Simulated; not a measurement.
# HgI2: all-electron results

```xyz
3
Lattice="0.0000 3.8716 3.8716 3.8716 0.0000 3.8716 3.8716 3.8716 0.0000" Properties=species:S:1:pos:R:3 pbc="T T T"
Hg    0.0000    0.0000    0.0000
I     1.9358    1.9358    1.9358
I     5.8074    5.8074    5.8074
```

Atom numbers follow the list: Hg1, I2, I3.

The structure comes from a relaxation in the same program, started in the fluorite type, and has space group Fm-3m. Whether it is a known phase or the ground state wasn't checked.

No spin–orbit coupling, which matters for the heavy atoms here.

All numbers are computed: DFT, PBE, all-electron LAPW, scalar-relativistic; DFT, PBE, PAW with the program's default frozen-core files, scalar-relativistic.

For LAPW: a Γ-centred 11×11×11 k mesh, Fermi–Dirac smearing of 0.08 eV, basis error target 1 meV/atom, no spin polarisation. PAW takes a cutoff of 420 eV at this cell. The runs share mesh, smearing and spin set-up. Values come from LAPW unless marked.

```json
{"Löwdin charges (with 0.17 e of the cell spilling out of the atomic basis, so their sizes and signs hang on that basis)": "Hg1 0.85, I2 -0.34 e", "Pressure at this cell": "0.0 kbar", "Volume per atom": "38.69 Å³"}
```

(1) Bader charges (from the PAW run): what does the calculation give?

(2) Predict this quantity. Band gap.

(3) Give the computed value. Density of states at the Fermi level (0.2 eV bin).

Answers

(1) Hg1 +0.45, I2 -0.23 e.

(2) none: bands cross the Fermi level, a metal.

(3) 1.73 states/eV per cell.

Cost: of two timed runs behind this (inputs of 3 atoms), the shorter took 37 s of wall time and the longer 71 s, on one thread of Arm Neoverse V1. Launch command: `dft run input.yaml --threads 1 --pin off --max-ram 3072MiB --backend cpu --events-out ev --progress --plain --runs-dir out`. The hosts were shared, and the program was a development build.
